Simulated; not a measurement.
# CdSe (FeSe sheet): how the settings move a single-point run

How sensitive is a single-point run of CdSe (FeSe sheet) to its settings? A reference run comes first, then one run with altered input.

Program: an electronic-structure code. Level of theory: reference: DFT, PBEsol, PAW with the program's default frozen-core files, scalar-relativistic. These are calculated values, not measurements.

1 further run of the same task is left out (it didn't finish).

## 1. The starting structure

Symmetry: P4/nmm, No. 129, tetragonal system. The conventional cell has a = 4.443 Å, b = 4.443 Å, c = 19.087 Å, α = 90.00°, β = 90.00°, γ = 90.00°. Cd (site symmetry -4m2) has 4 Se at 2.71 Å as nearest neighbours. Se (site symmetry 4mm) is surrounded by 4 Cd at 2.71 Å.

Structure file:

```
Cd Se
1.0
     4.44332    0.00000    0.00000
     0.00000    4.44332    0.00000
     0.00000    0.00000   19.08720
Cd Se
2 2
Direct
  0.00000 0.00000 0.50000
  0.50000 0.50000 0.50000
  0.00000 0.50000 0.58087
  0.50000 0.00000 0.41913
```

## 2. The reference run

Contents of input.yaml:

```yaml
crystal:
  lattice:
    - [4.4433191316, 0.0, 0.0]
    - [0.0, 4.4433191316, 0.0]
    - [0.0, 0.0, 19.0872]
  atoms:
    - { symbol: Cd, position: [0.0, 0.0, 0.5] }
    - { symbol: Cd, position: [0.5, 0.5, 0.5] }
    - { symbol: Se, position: [0.0, 0.5, 0.5808712768] }
    - { symbol: Se, position: [0.5, 0.0, 0.4191287232] }
kpoints:
  mp_grid: { grid: [7, 7, 1] }
  band_path:
    path:
      - [0.0, 0.0, 0.0]
      - [0.0, 0.5, 0.0]
      - [0.5, 0.5, 0.0]
      - [0.0, 0.0, 0.0]
      - [0.0, 0.0, 0.5]
      - [0.0, 0.5, 0.5]
      - [0.5, 0.5, 0.5]
      - [0.0, 0.0, 0.5]
      - [0.0, 0.5, 0.0]
    npoints: 8
scf:
  occupations: { method: fermi_dirac, width: 0.02 }
hamiltonian:
  xc: pbesol
  pseudopotentials: { kind: paw }
output:
  forces: true
  stress: true
  eigenvalues: true
  efg: { contact_densities: true }
  populations: true
efield:
  axis: 3
  amplitude: 0
  dipole_correction: true
```

On the command line:

```bash
$ dft run input.yaml --threads 2 --pin off --max-ram 5120MiB --backend cpu --events-out ev --progress --plain --runs-dir out
```

## 3. Changing settings: mp_grid.shift [0.5, 0.5, 0.0], scf.algorithm density_mixing

input.yaml: that of step 2 with these lines changed.

```diff
@@ -11,3 +11,3 @@
 kpoints:
-  mp_grid: { grid: [7, 7, 1] }
+  mp_grid: { grid: [7, 7, 1], shift: [0.5, 0.5, 0.0] }
   band_path:
@@ -26,2 +26,3 @@
   occupations: { method: fermi_dirac, width: 0.02 }
+  algorithm: density_mixing
 hamiltonian:
@@ -35,2 +36,6 @@
   populations: true
+  write_density: true
+  write_potential: true
+  elf: true
+  volumetric_format: npy
 efield:
```

Q: Predict the outcome of this session. Wanted: for each run, ending; energy change; gap; force.

**Answer**, as computed:

| run | ending | energy change | gap (eV) | force (eV/Å) | cycles | time |
| --- | --- | --- | --- | --- | --- | --- |
| reference | converged | 0 | 2.09 | 0.00 | 8 | 24 s |
| 1: mp_grid.shift [0.5, 0.5, 0.0], scf.algorithm density_mixing | converged | -0.3 meV/atom | 2.39 | 0.00 | 7 | 25 s |

Times don't compare one to one where runs were asked for different outputs or read a saved state (see the inputs); cycles may leave out searches for a lower state.

Residual by cycle in the longest SCF loop of each run; runs are numbered as in the table. The quantity is the density residual dr2, in eV.

| cycle | reference | run 1 |
| --- | --- | --- |
| 1 | 0.0194 | 0.0192 |
| 2 | 0.00275 | 0.00233 |
| 3 | 4.4e-4 | 3.4e-4 |
| 4 | 2.7e-5 | 2.5e-5 |
| 5 | 3.5e-6 | 3.4e-6 |
| 6 | 9.9e-6 | 1.1e-5 |
| 7 | 1.3e-7 | 7.1e-8 |
| 8 | 3.3e-9 | - |

**Reading.** Changing the k-point mesh and solver moves the energy by -0.3 meV/atom, and the gap on the mesh goes from 2.09 to 2.39 eV. The energy is not variational in the mesh, so the sign tells nothing. A gap read on a mesh depends on which points the mesh holds, and a coarse mesh shifts the density too.

The gaps are Kohn-Sham values of a semilocal functional, not quasiparticle or optical gaps. Such gaps usually fall short of the measured ones.

Cost: of two timed runs behind this (inputs of 4 atoms), the shorter took 24 s of wall time and the longer 25 s, on 2 threads of Arm Neoverse V2. The hosts were shared, and the program was a development build.
